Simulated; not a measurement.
Method: DFT PBE, scalar-relativistic, plane waves, PAW. All cells share a 420 eV cutoff and Γ-centred k meshes spaced at most about 0.3 Å⁻¹ (about 0.25 or finer for metals, 2π included). No spin polarisation in the final relaxations.

Each of these unrelaxed guesses is relaxed in cell and atoms within its symmetry. A guess keeps its type if space group and coordination stay and the shape of the cell changes little (axis ratios within about 15 %, angles within 6°); the volume may change.

1. AlPd2

```cif
data_structure
_symmetry_space_group_name_H-M 'Amm2'
_symmetry_Int_Tables_number 38
_cell_length_a 3.3621
_cell_length_b 6.0747
_cell_length_c 4.6331
_cell_angle_alpha 90.000
_cell_angle_beta 90.000
_cell_angle_gamma 90.000
_cell_volume 94.63
loop_
_atom_site_label
_atom_site_type_symbol
_atom_site_symmetry_multiplicity
_atom_site_Wyckoff_symbol
_atom_site_fract_x
_atom_site_fract_y
_atom_site_fract_z
_atom_site_occupancy
Al1 Al 2 a 0.00000 0.00000 0.07830 1
Pd1 Pd 4 e 0.50000 0.83130 0.68732 1
```

2. SnSe2

```cif
data_structure
_symmetry_space_group_name_H-M 'P6mm'
_symmetry_Int_Tables_number 183
_cell_length_a 5.4251
_cell_length_b 5.4251
_cell_length_c 6.9184
_cell_angle_alpha 90.000
_cell_angle_beta 90.000
_cell_angle_gamma 120.000
_cell_volume 176.34
loop_
_atom_site_label
_atom_site_type_symbol
_atom_site_symmetry_multiplicity
_atom_site_Wyckoff_symbol
_atom_site_fract_x
_atom_site_fract_y
_atom_site_fract_z
_atom_site_occupancy
Sn1 Sn 2 b 0.33333 0.66667 0.94233 1
Se1 Se 3 c 0.50000 0.00000 0.45199 1
Se2 Se 1 a 0.00000 0.00000 0.62787 1
```

3. Al2Cu

```cif
data_structure
_symmetry_space_group_name_H-M 'P4'
_symmetry_Int_Tables_number 75
_cell_length_a 3.9563
_cell_length_b 3.9563
_cell_length_c 6.0664
_cell_angle_alpha 90.000
_cell_angle_beta 90.000
_cell_angle_gamma 90.000
_cell_volume 94.95
loop_
_atom_site_label
_atom_site_type_symbol
_atom_site_symmetry_multiplicity
_atom_site_Wyckoff_symbol
_atom_site_fract_x
_atom_site_fract_y
_atom_site_fract_z
_atom_site_occupancy
Al1 Al 4 d 0.09401 0.68441 0.83830 1
Cu1 Cu 1 b 0.50000 0.50000 0.98018 1
Cu2 Cu 1 b 0.50000 0.50000 0.50998 1
```

4. Mg3ZnO4

```cif
data_structure
_symmetry_space_group_name_H-M 'P-43m'
_symmetry_Int_Tables_number 215
_cell_length_a 4.6709
_cell_length_b 4.6709
_cell_length_c 4.6709
_cell_angle_alpha 90.000
_cell_angle_beta 90.000
_cell_angle_gamma 90.000
_cell_volume 101.90
loop_
_atom_site_label
_atom_site_type_symbol
_atom_site_symmetry_multiplicity
_atom_site_Wyckoff_symbol
_atom_site_fract_x
_atom_site_fract_y
_atom_site_fract_z
_atom_site_occupancy
Mg1 Mg 3 d 0.50000 0.00000 0.00000 1
Zn1 Zn 1 b 0.50000 0.50000 0.50000 1
O1 O 4 e 0.75000 0.25000 0.75000 1
```

Q: Which keep their type?

A: Guess 4 keeps its type.

| guess | kept | start group | end group | V start (Å³/atom) | V end | b/a and c/a, end over start | nearest neighbours start | nearest neighbours end |
| --- | --- | --- | --- | --- | --- | --- | --- | --- |
| 1 | no | Amm2 | P4/mmm | 15.8 | 16.7 | - | Al 8, Pd 1 | Al 8, Pd 8 |
| 2 | no | P6mm | P6mm | 29.4 | 25.9 | 1.00, 0.82 | Se 6, Sn 3 | Se 6, Sn 12 |
| 3 | no | P4 | P4/m | 15.8 | 24.0 | - | Al 3, Cu 4/5 | Al 5, Cu 6 |
| 4 | yes | P-43m | P-43m | 12.7 | 12.2 | 1.00, 1.00 | Mg 4, O 4, Zn 4 | Mg 4, O 4, Zn 4 |

Neighbours count within 15 % of an atom's shortest distance; end groups are read at 0.02 Å (0.05 Å in metals).

Cells relaxed within their symmetry can be saddle points.

In counts of neighbours, a slash parts the counts of unlike sites.

Cost: 4 of the runs behind this (PBE cell relaxation; inputs of 3 to 8 atoms) took 31 s to 9.2 min of wall time each, on one thread of various Arm Neoverse and Intel Xeon processors. Launch command: `dft run input.yaml --threads 1 --pin off --max-ram 2560MiB --backend cpu --events-out ev --progress --plain --runs-dir out`. The hosts were shared, so the times are rough. The program was a development build.
